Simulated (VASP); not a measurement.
# ZnO: options of its dispersion term

ZnO, P6_3/mmc (no. 194), 4 atoms in the cell. PBE with D2; PAW potentials Zn, O (PBE set). VASP 6.6.1.

Wanted: energy within 2 meV/atom; pressure within 0.1 GPa.

POSCAR:
```
ZnO
1.0
    3.2879671587      0.0000000000      0.0000000000
   -1.6439835793      2.8474630862      0.0000000000
    0.0000000000      0.0000000000      7.1304413500
Zn O
2 2
Direct
    0.0000000000      0.0000000000      0.2500000000
    0.0000000000      0.0000000000      0.7500000000
    0.6666666667      0.3333333333      0.7500000000
    0.3333333333      0.6666666667      0.2500000000
```

## Inputs of the D2 term

| Inputs of the D2 term | Energy less reference (meV/atom) | Pressure (GPa) | SCF iterations |
|---|---|---|---|
| default | 0.0 | -1.94 | 18 |
| VDW_RADIUS = 15 | 1.2 | -1.92 | 18 |
| VDW_RADIUS = 25 | 0.2 | -1.93 | 18 |
| VDW_RADIUS = 80 | 0.0 | -1.94 | 18 |
| VDW_S6 = 0.6 | 35.6 | -1.54 | 18 |
| VDW_D = 15.0 | 3.5 | -1.95 | 18 |
| VDW_D = 30.0 | -9.0 | -2.05 | 18 |
| VDW_C6 = 10.800 0.700, VDW_R0 = 1.562 1.342 | 0.0 | -1.94 | 18 |
| VDW_C6 = 12.960 0.840, VDW_R0 = 1.562 1.342 | -35.6 | -2.34 | 18 |
| VDW_C6 = 8.640 0.560, VDW_R0 = 1.562 1.342 | 35.6 | -1.54 | 18 |

Chosen: default.

## The input

INCAR:
```
SYSTEM = ZnO
  PREC = Accurate
  ENCUT = 520
  EDIFF = 1E-7
  ISMEAR = 0
  SIGMA = 0.02
  LREAL = .False.
  LASPH = .True.
  ALGO = Normal
  NELM = 100
  ISIF = 2
  LWAVE = .False.
  LCHARG = .False.
  IVDW = 1
```

KPOINTS:
```
k-points
0
Gamma
  7 7 3
```

Commands:
```
cat potpaw_PBE.64/Zn/POTCAR potpaw_PBE.64/O/POTCAR > POTCAR
mpirun -np 1 vasp_std > vasp.out
```

Limits: the k mesh, the cutoff and the smearing weren't tested, and some of these options change the model, not its accuracy.

The chosen input took VASP 6.6.1 43 s on 1 core (Intel Xeon Platinum 8375C @ 2.90GHz (Ice Lake)), a shared host.
